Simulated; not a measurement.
# LuAg (CsCl type): a single-point run

Wanted: a converged single-point run for LuAg (CsCl type), and a check of what comes out. The structure is shown as the input types it.

Method: DFT PBE, scalar-relativistic, plane waves, PAW.

### Step 1. The structure to begin with

The structure is cubic, space group Pm-3m (No. 221). Conventional cell: a = 6.741 Å, b = 6.741 Å, c = 6.741 Å, α = 90.00°, β = 90.00°, γ = 90.00°.

Coordinates:

```cif
data_structure
_symmetry_space_group_name_H-M 'P 1'
_symmetry_Int_Tables_number 1
_cell_length_a 6.7415
_cell_length_b 6.7415
_cell_length_c 6.7415
_cell_angle_alpha 90.000
_cell_angle_beta 90.000
_cell_angle_gamma 90.000
_cell_volume 306.38
loop_
_atom_site_label
_atom_site_type_symbol
_atom_site_fract_x
_atom_site_fract_y
_atom_site_fract_z
_atom_site_occupancy
Lu1 Lu 0.00000 0.00000 0.00000 1
Ag1 Ag 0.50000 0.50000 0.50000 1
```

### Step 2. The run

Input file input.yaml:

```yaml
crystal:
  lattice:
    - [6.74145879, 0.0, 0.0]
    - [0.0, 6.74145879, 0.0]
    - [0.0, 0.0, 6.74145879]
  atoms:
    - { symbol: Lu, position: [0.0, 0.0, 0.0] }
    - { symbol: Ag, position: [0.5, 0.5, 0.5] }
basis:
  ecutwfc: 420
  ecutrho_ratio: 4
kpoints:
  mp_grid: { grid: [10, 10, 10] }
hamiltonian:
  xc: pbe
scf:
  occupations: { method: gaussian, width: 0.05 }
  max_iter: 100
output:
  forces: true
  stress: true
```

On the command line:

```bash
dft run input.yaml --threads 2 --pin off --max-ram 2662MiB --backend cpu --events-out ev --progress --plain --runs-dir out
```

What happens when this is run?

The run converged and reported no error. Convergence says nothing about whether the input makes sense.

Lengths in bohr were typed where ångström are read, so every distance is 1.89 times too long and the bonds are broken. The shortest distance in the input is 5.84 Å, between atoms 1 (Lu) and 2 (Ag).

What to do: divide the lengths by 1.8897.

Timing: of two timed runs behind this (inputs of 2 atoms), the shorter took 2.3 s of wall time and the longer 18 s, on 2 threads of Arm Neoverse V1. For example: PBE single point, 2.3 s. The hosts were shared, so the times are rough. The program was a development build.
